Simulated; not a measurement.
Computed with an electronic-structure code, DFT PBE, scalar-relativistic, plane waves, PAW. Settings: cutoff 420 eV, Γ-centred meshes spaced at most about 0.3 Å⁻¹, and about 0.25 Å⁻¹ or finer for metals (2π included), Gaussian smearing. No spin polarisation.

These are static total energies at zero pressure.

**Question.** Order these relaxed structures of BeSe₅ by energy, lowest first, with the energy over the lowest of them.
A.

Space group R-3m:H (No. 166). a = 6.929 Å, b = 6.929 Å, c = 9.171 Å, α = 90.00°, β = 90.00°, γ = 120.00°
```json
{"atom": "Be", "site": "3b", "symmetry": "-3m", "x": "0.3333", "y": "0.6667", "z": "0.1667"}
{"atom": "Se", "site": "9e", "symmetry": ".2/m", "x": "0.1667", "y": "0.3333", "z": "0.3333"}
{"atom": "Se", "site": "6c", "symmetry": "3m", "x": "0.3333", "y": "0.6667", "z": "0.8185"}
```

B.

Space group P4/mmm (No. 123). a = 3.238 Å, b = 3.238 Å, c = 11.330 Å, α = 90.00°, β = 90.00°, γ = 90.00°
```json
{"atom": "Be", "site": "1c", "symmetry": "4/mmm", "x": "0.5000", "y": "0.5000", "z": "0.0000"}
{"atom": "Se", "site": "2h", "symmetry": "4mm", "x": "0.5000", "y": "0.5000", "z": "0.3435"}
{"atom": "Se", "site": "2g", "symmetry": "4mm", "x": "0.0000", "y": "0.0000", "z": "0.1101"}
{"atom": "Se", "site": "1b", "symmetry": "4/mmm", "x": "0.0000", "y": "0.0000", "z": "0.5000"}
```

**Answer.** A (0 meV/atom), B (283 meV/atom). Counting Se atoms around Be (those within 1.25 times the shortest such distance or 1.15 times the sum of covalent radii, 1.27 where that leaves under three; the shortest distance is added where it exceeds 1.18 times the sum of covalent radii): A has Be 6; B has Be 8 from 2.6 Å. A holds Se–Se nets (shortest 2.60 Å); B holds Se–Se pairs (shortest 2.49 Å). Both come from invented guesses. Even the lowest of the cells shown lies +0.18 eV/atom against the elements.

Weakly bound directions are ill-defined at this level, which has no dispersion term (P4/mmm), and this can change margins and order among such cells. Cells relaxed within their symmetry can be saddle points. Some types were kept out of the candidates beforehand, so the set may lack a known form.
